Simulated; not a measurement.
Crystal: CsO, rock salt type, 2 atoms in the cell.

The calculation used r²SCAN, plane waves, PAW datasets (generated soft set 1).

Cutoff 500 eV; k-mesh 10×10×10 Γ-centred; Fermi–Dirac smearing of 0.1 eV; no spin polarisation; no spin–orbit coupling.

The fit to the energies gives V₀ = 25.716 Å³/atom (a₀ = 5.903 Å), B₀ = 22.8 GPa, B₀′ = 5.84.

What pressure does the program print at V = 25.305 Å³/atom, and how far above the lowest computed point (V = 26.104 Å³/atom) does the energy lie?

0.38 GPa and 0.08 meV/atom. All points:

| V (Å³/atom) | a (Å) | E − E(min) (meV/atom) | P (GPa) |
| --- | --- | --- | --- |
| 24.506 | 5.8092 | 4.13 | 1.26 |
| 25.305 | 5.8717 | 0.08 | 0.38 |
| 26.104 | 5.9329 | 0.00 | -0.33 |
| 26.903 | 5.9928 | 3.12 | -0.90 |
| 27.702 | 6.0516 | 8.82 | -1.37 |

The stress includes the program's correction for the finite plane-wave basis.

This cubic structure is a model: it isn't the usual form of the substance at ambient conditions, and such phases are metastable or hypothetical. Spin polarisation is left out, and a magnetic state may lie lower.
